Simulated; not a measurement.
Two free-standing sheets computed with an electronic-structure code: GaSe (GaSe-type monolayer, relaxed with r2SCAN, a = 3.769 Å); ZnS (honeycomb monolayer, relaxed with r2SCAN, a = 3.851 Å). Levels count from the vacuum; they are Kohn-Sham or hybrid levels of free sheets, without interface dipoles, strain from stacking or quasiparticle shifts. No spin polarisation and no zero-point or thermal terms; whether a cell exists isn't addressed.

| level | GaSe valence top (eV) | GaSe conduction bottom (eV) | ZnS valence top (eV) | ZnS conduction bottom (eV) |
| --- | --- | --- | --- | --- |
| PBE | -5.76 | -3.79 | -5.99 | -3.34 |
| r2SCAN | -6.04 | -3.57 | -6.20 | -2.99 |
| HSE06 | -6.31 | -3.43 | -6.64 | -2.71 |
| PBE0 | -6.67 | -3.12 | -7.01 | -2.38 |

Question: Work out the band offsets of the pair with HSE06.

Answer: Valence offset: -6.31 − (-6.64) = 0.33 eV, with GaSe on top. Conduction offset: |-3.43 − (-2.71)| = 0.72 eV, with GaSe lower.

Question: Which type of alignment is that, and where do carriers collect?

Answer: Type I: both edges of GaSe lie inside the gap of ZnS, so electrons and holes collect in GaSe. All levels in the table give this type.

Question: What is the lattice mismatch?

Answer: (3.851 − 3.769)/3.769 = +2.2 %, so a stack forms a moiré pattern or strains both layers.

Question: Do the edges of ZnS straddle the water redox levels at pH 0, −4.44 and −5.67 eV?

Answer: The conduction bottom, -2.71 eV, lies 1.73 eV above H⁺/H₂, and the valence top, -6.64 eV, 0.97 eV below O₂/H₂O: yes, before overpotentials and solvation.

Spin-orbit coupling is left out.

Where an edge lies off the special points, it is a point of the mesh or the k point where a search put PBE's edge or least direct gap, reused for the other functionals, whose own edges may lie a little apart; PBE's own value is read along its path and can be a few hundredths of an eV high.

The meshes of the hybrids are coarse, so their gaps aren't converged to the digits shown.

For some runs the program warns that the potential is rough where the density is thin, which bears on empty states near the vacuum.

Wall times with 2 atoms in the input, where recorded: PBE band structure, 5.5 s on 2 threads; r2SCAN single point, 9.7 s on 2 threads; r2SCAN relaxation, 23 s on one NVIDIA H100 GPU, with 2 threads; PBE relaxation, 40 s on one NVIDIA H100 GPU, with 2 threads; PBE0 single point, 43 s on one NVIDIA H100 GPU, with 2 threads; HSE06 single point, 45 s on one NVIDIA H100 GPU, with 2 threads. They ran on 2 threads of AMD EPYC 7R13 (Zen 3), plus one NVIDIA H100 GPU for 4 of the runs. The times give a sense of scale, and aren't a controlled comparison. The hosts were shared, so the times are rough. The program was a development build.
